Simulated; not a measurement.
Input

```yaml
crystal:
  lattice:
    - [1.7364308783, 0.0, 0.0]
    - [-0.8682154391, 1.5037932525, 0.0]
    - [0.0, 0.0, 13.9103585988]
  atoms:
    - { symbol: C, position: [0.0, 0.0, 0.0] }
    - { symbol: C, position: [1.0, 1.0, 0.5] }
    - { symbol: C, position: [0.3333333333, 0.6666666667, 0.25] }
    - { symbol: C, position: [0.6666666667, 0.3333333333, 0.75] }
hamiltonian:
  xc: r2scan
  pseudopotentials:
    kind: paw
    paw:
      C: "pseudopotentials/C.paw"
basis:
  ecutwfc: 500
  fft_grid_basis: typed
kpoints:
  mp_grid: { grid: [23, 23, 3], shift: [0, 0, 0] }
magnetization:
  spin_polarized: false
scf:
  occupations: { method: fermi_dirac, width: 0.1 }
  lower_state_search: "off"
output:
  stress: true
  write_density: true
  write_potential: true
  elf: true
  volumetric_format: npy
```

and its output:

```
Engine: dft, x86_64-unknown-linux-gnu
Pseudopotentials: kind: paw
Pseudopotential: C, paw, valence charge 4, recommended cutoff 500 eV (meta_gga) 
Functional definition: r2SCAN
  parameter k0 = 0.174
  parameter k1 = 0.065
  parameter a1 = 4.9479
  exchange = r2scan_x(k0 = k0, k1 = k1, a1 = a1)
  correlation = r2scan_c
Crystal: 4 atoms, lattice volume = 36.323 Å³
Basis set: ecut = 500 eV, 933 PW (Γ), exchange–correlation on 60×60×432 points (64 copies of the dense FFT grid, shifted against one another)
Bands: 12, of which v1, the nominal top of the filled ones, is band 8 counted from 1 (7 counted from 0)
Symmetry: 24 space group operations
Space group: P63/mmc (ITA 194), of the structure as read, at distance tolerance 3.3e-5 Å
k-points: 112 of 1587
Non-local potential: C, projectors of the file, l = 0: 2, l = 1: 2, l = 2: 1
PAW form: soft (Blöchl's): semilocal exchange-correlation on the pseudo side does not see the compensation charge
PAW frozen core: C, regenerated for the run's functional (the file was generated under x = pbe(κ = 0.804, μ = 0.2195149727645171), c = pbe(β = 0.06672455060314922))
PAW one-centre angular grid: C, 302 points (default); XC on 239 of its mesh's 2573 points in the sphere
Initial density: superposition of atomic densities (neutral atoms: chi_scale 0, normalization atom), corrected by the library's trained network
Initial wavefunctions: pseudopotential atomic-orbital guess
Functional: x = r2scan, c = r2scan; τ floored in thin density (d = 2e-4 eV/Å³)
SCF iter   1: F=-989.966201 eV  HF=-989.942787 eV  |F-HF|=2.34e-2  |Δ(HF+E_count)|=         —  Δρ=1.36e-2  dr2=3.81e-2  dr2_τ=1.75e-1  ethr=1.77e-3  ⟨swp⟩=4.8  Hψ=17037  notcnv=0  defer=12
automatic band count: the SCF goes on with 16 bands, as 12 were too few: the levels above may hold too much charge
SCF iter   2: F=-989.968827 eV  HF=-989.967892 eV  |F-HF|=9.34e-4  |Δ(HF+E_count)|=   2.51e-2  Δρ=8.52e-3  dr2=1.46e-2  dr2_τ=3.87e-4  ethr=2.38e-4  ⟨swp⟩=2.4  Hψ=3879  notcnv=0  defer=207
SCF iter   3: F=-989.970070 eV  HF=-989.970054 eV  |F-HF|=1.63e-5  |Δ(HF+E_count)|=   2.16e-3  Δρ=1.15e-3  dr2=2.39e-4  dr2_τ=2.16e-5  ethr=9.15e-5  ⟨swp⟩=2.5  Hψ=2839  notcnv=0  defer=207
SCF iter   4: F=-989.970124 eV  HF=-989.970067 eV  |F-HF|=5.72e-5  |Δ(HF+E_count)|=   1.35e-5  Δρ=5.48e-4  dr2=6.55e-5  dr2_τ=3.35e-6  ethr=1.49e-6  ⟨swp⟩=2.4  Hψ=2902  notcnv=0  defer=207
SCF iter   5: F=-989.970141 eV  HF=-989.970142 eV  |F-HF|=5.38e-7  |Δ(HF+E_count)|=   7.47e-5  Δρ=6.14e-5  dr2=2.09e-6  dr2_τ=1.95e-7  ethr=4.10e-7  ⟨swp⟩=2.2  Hψ=2503  notcnv=0  defer=207
SCF iter   6: F=-989.970141 eV  HF=-989.970142 eV  |F-HF|=2.16e-7  |Δ(HF+E_count)|=   1.86e-7  Δρ=4.89e-5  dr2=6.96e-7  dr2_τ=4.25e-8  ethr=1.31e-8  ⟨swp⟩=2.1  Hψ=2296  notcnv=0  defer=207
SCF iter   7: F=-989.970142 eV  HF=-989.970142 eV  |F-HF|=2.23e-8  |Δ(HF+E_count)|=   5.50e-8  Δρ=2.62e-5  dr2=1.29e-7  dr2_τ=9.28e-9  ethr=4.35e-9  ⟨swp⟩=1.0  Hψ=1580  notcnv=0  defer=207
SCF iter   8: F=-989.970142 eV  HF=-989.970142 eV  |F-HF|=5.52e-9  |Δ(HF+E_count)|=   6.86e-8  Δρ=7.14e-6  dr2=6.15e-9  dr2_τ=4.92e-10  ethr=6.25e-10  ⟨swp⟩=9.1  Hψ=8898  notcnv=0
SCF 1 converged in 8 iterations: F = -989.970142 eV  dr2 = 6.15e-9
SCF converged after 8 iterations
Free energy (F): -989.970142 eV
Harris-Foulkes:  -989.970142 eV  (|F-HF|=5.52e-9)
Internal energy: -989.929519 eV  (E = F + TS)
E sigma→0 (E₀):  -989.949830 eV
Entropy (-TS):   -0.040623 eV (-10.156 meV/atom)
Fermi energy:    7.483992 eV
--- Per-component energies (eV) ---
  E_band       = -31.055610
  E_kinetic    = 336.519118
  E_local      = -538.222262  (includes V_loc(G=0)·N_el)
  E_nonlocal   = 106.527101
  E_hartree    = 162.180714
  E_xc         = -182.890473
  E_vxc        = -254.895623  (∫ρ·V_xc dr)
  E_paw        = -398.480427  (= ΣΔE_a)
  E_vpaw       = -20.346394  (= ΣTr[D̂ρ^β])
  E_aug_tail   = 0.000010  (compensation charges beyond the density's cutoff)
  E_vtau       = 15.001048  (kinetic-family band-sum trace: ∫τ·v_τ [+ j·A + Jᵃ·Aᵃ] dr)
  E_ewald      = -475.464204
  E_core_change = -0.099095  (= ΣΔE_core)
  E_smearing   = -0.040623  (= −TS)
  E_closure    = -0.000000  (closes the sum)
  Σ components = -989.970142   (vs F -989.970142, Δ=0.00e0)
--- Stress (GPa, compression-positive) ---
       -4.200608      -0.000000      -0.000000
       -0.000000      -4.200608       0.000000
       -0.000000       0.000000      -1.610120
  P = ⅓ Tr σ = -3.3371 GPa (-33.371 kbar)
--- Band table (eV; the first three rows and the last of 112) ---
  k-point 0: bands = ["-14.7987", "-14.6999", "-14.6999", "-14.5967", "-1.9822", "-1.2241", "-1.2241", "-0.3128", "11.1952", "13.7985", "13.7986", "17.7947", "24.0339", "24.5085", "24.5085", "24.5100"]
  k-point 1: bands = ["-14.7857", "-14.7498", "-14.6489", "-14.6108", "-1.8870", "-1.6176", "-0.7934", "-0.4474", "11.5214", "12.4377", "15.4205", "17.0046", "24.5087", "24.5087", "24.5093", "24.5093"]
  k-point 2: bands = ["-14.6971", "-14.5987", "-14.5986", "-14.4960", "-1.8616", "-1.1049", "-1.1049", "-0.1955", "11.3071", "13.9055", "13.9055", "17.9032", "23.4826", "24.1415", "24.1417", "24.1730"]
  k-point 111: bands = ["0.5745", "0.5804", "0.5966", "0.6025", "2.2177", "2.2177", "2.2179", "2.2179", "7.3353", "7.3372", "7.3435", "7.3462", "12.0299", "12.0501", "12.1029", "12.1213"]
```

Command:

```sh
dft run input.yaml --threads 1 --pin off --max-ram 3584MiB --backend cpu --events-out ev --progress --plain --runs-dir out
```

On 1 thread of Intel(R) Xeon(R) Platinum 8259CL CPU @ 2.50GHz (Skylake/Cascade Lake) (shared host) this took about 11 s of wall time and 11 s of CPU time.
